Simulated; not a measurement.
input.yaml

```yaml
crystal:
  lattice:
    - [0.0, 2.9030178935, 2.9030178935]
    - [2.9030178935, 0.0, 2.9030178935]
    - [2.9030178935, 2.9030178935, 0.0]
  atoms:
    - { symbol: Ir, position: [0.125, 0.125, 0.125] }
    - { symbol: Ir, position: [0.875, 0.875, 0.875] }
hamiltonian:
  xc: revpbe
  pseudopotentials:
    kind: paw
    paw:
      Ir: "pseudopotentials/Ir.paw"
basis:
  ecutwfc: 420
  fft_grid_basis: typed
kpoints:
  mp_grid: { grid: [11, 11, 11], shift: [0, 0, 0] }
magnetization:
  spin_polarized: false
scf:
  occupations: { method: fermi_dirac, width: 0.1 }
  lower_state_search: "off"
output:
  stress: true
  write_density: true
  write_potential: true
  elf: true
  volumetric_format: npy
```

Terminal output

```
Engine: dft, x86_64-unknown-linux-gnu
Pseudopotentials: kind: paw
Pseudopotential: Ir, paw, valence charge 17, recommended cutoff 420 eV (normal) 
Functional definition: revPBE
  parameter kappa = 1.245
  parameter beta = 0.06672455060314922
  exchange = pbe_x(kappa = kappa, mu = beta*pi^2/3)
  correlation = pbe_c(beta = beta)
Crystal: 2 atoms, lattice volume = 48.930 Å³
Basis set: ecut = 420 eV, 941 PW (Γ)
Bands: 21, of which v1, the nominal top of the filled ones, is band 17 counted from 1 (16 counted from 0)
Symmetry: 48 space group operations
Space group: Fd-3m (ITA 227), of the structure as read, at distance tolerance 3.7e-5 Å
k-points: 56 of 1331
Non-local potential: Ir, projectors of the file, l = 0: 3, l = 1: 2, l = 2: 2, l = 3: 1
PAW form: soft (Blöchl's): semilocal exchange-correlation on the pseudo side does not see the compensation charge
PAW frozen core: Ir, regenerated for the run's functional, and the local potential with it (the file was generated under x = pbe(κ = 0.804, μ = 0.2195149727645171), c = pbe(β = 0.06672455060314922))
PAW one-centre angular grid: Ir, 590 points (default); XC on 64 Gauss nodes
Initial density: superposition of atomic densities (neutral atoms: chi_scale 0, normalization atom), corrected by the library's trained network
Initial wavefunctions: pseudopotential atomic-orbital guess
Functional: x = revpbe(κ = 1.245, μ = 0.2195149727645171), c = pbe(β = 0.06672455060314922)
SCF iter   1: F=—  HF=-23887.600321 eV  |F-HF|=—  |Δ(HF+E_count)|=         —  Δρ=9.38e-3  dr2=1.49e-2  ethr=1.77e-3  ⟨swp⟩=5.4  Hψ=4830  notcnv=0
SCF iter   2: F=—  HF=-23887.604783 eV  |F-HF|=—  |Δ(HF+E_count)|=   4.46e-3  Δρ=2.34e-3  dr2=1.86e-3  ethr=4.40e-5  ⟨swp⟩=2.0  Hψ=2309  notcnv=0
SCF iter   3: F=—  HF=-23887.604673 eV  |F-HF|=—  |Δ(HF+E_count)|=   1.10e-4  Δρ=6.66e-4  dr2=2.17e-4  ethr=5.46e-6  ⟨swp⟩=2.0  Hψ=2064  notcnv=0
SCF iter   4: F=—  HF=-23887.604658 eV  |F-HF|=—  |Δ(HF+E_count)|=   1.55e-5  Δρ=1.45e-4  dr2=9.60e-6  ethr=6.37e-7  ⟨swp⟩=2.0  Hψ=1683  notcnv=0
SCF iter   5: F=—  HF=-23887.604669 eV  |F-HF|=—  |Δ(HF+E_count)|=   1.17e-5  Δρ=1.97e-5  dr2=1.54e-7  ethr=2.82e-8  ⟨swp⟩=2.0  Hψ=1734  notcnv=0
SCF iter   6: F=-23887.604670 eV  HF=-23887.604670 eV  |F-HF|=7.68e-10  |Δ(HF+E_count)|=   4.17e-7  Δρ=2.47e-6  dr2=3.93e-9  ethr=2.94e-10  ⟨swp⟩=9.1  Hψ=8117  notcnv=0
SCF 1 converged in 6 iterations: F = -23887.604670 eV  dr2 = 3.93e-9
SCF converged after 6 iterations
Free energy (F): -23887.604670 eV
Harris-Foulkes:  -23887.604670 eV  (|F-HF|=7.68e-10)
Internal energy: -23887.513031 eV  (E = F + TS)
E sigma→0 (E₀):  -23887.558850 eV
Entropy (-TS):   -0.091639 eV (-45.819 meV/atom)
Fermi energy:    12.808081 eV
--- Per-component energies (eV) ---
  E_band       = -585.156736
  E_kinetic    = 1232.640708
  E_local      = -3910.354234  (includes V_loc(G=0)·N_el)
  E_nonlocal   = 146.964014
  E_hartree    = 1499.434680
  E_xc         = -529.498027
  E_vxc        = -590.549239  (∫ρ·V_xc dr)
  E_paw        = -18465.646574  (= ΣΔE_a)
  E_vpaw       = -462.731626  (= ΣTr[D̂ρ^β])
  E_aug_tail   = 0.000138  (compensation charges beyond the density's cutoff)
  E_ewald      = -3861.007346
  E_core_change = -0.046389  (= ΣΔE_core)
  E_smearing   = -0.091639  (= −TS)
  E_closure    = -0.000000  (closes the sum)
  Σ components = -23887.604670   (vs F -23887.604670, Δ=0.00e0)
--- Stress (GPa, compression-positive) ---
      -14.875673      -0.000000      -0.000000
       -0.000000     -14.875673       0.000000
       -0.000000      -0.000000     -14.875673
  P = ⅓ Tr σ = -14.8757 GPa (-148.757 kbar)
--- Band table (eV; the first three rows and the last of 56) ---
  k-point 0: bands = ["-79.7549", "-79.6347", "-36.7835", "-36.7835", "-36.7835", "-36.3261", "-36.3261", "-36.3261", "5.7359", "8.5870", "8.5870", "8.8069", "8.8069", "8.8069", "11.3521", "11.3521", "11.3521", "13.3702", "13.3702", "23.0860", "23.1235"]
  k-point 1: bands = ["-79.7530", "-79.6365", "-36.7872", "-36.7872", "-36.7817", "-36.3283", "-36.3222", "-36.3222", "5.8602", "8.4811", "8.4811", "8.7933", "8.9570", "8.9570", "11.2675", "11.3364", "11.3364", "13.3655", "13.3655", "21.9074", "22.9851"]
  k-point 2: bands = ["-79.7479", "-79.6417", "-36.7970", "-36.7970", "-36.7767", "-36.3343", "-36.3123", "-36.3123", "6.2136", "8.3870", "8.3870", "8.7589", "9.1477", "9.1477", "11.0699", "11.3321", "11.3321", "13.3397", "13.3397", "19.6474", "22.7064"]
  k-point 55: bands = ["-79.7005", "-79.6893", "-36.8748", "-36.8652", "-36.5881", "-36.5269", "-36.2433", "-36.2342", "7.9608", "8.0548", "8.6009", "8.6956", "9.8072", "10.2981", "10.3116", "10.5453", "13.5600", "13.6484", "13.9709", "14.2603", "15.5232"]
```

Run time: the revPBE equation of state behind this (2 atoms in its input) took 2 s (wall time) on 2 threads of Intel Xeon Platinum 8488C (Sapphire Rapids). The host was shared with other jobs. The program was a development build.
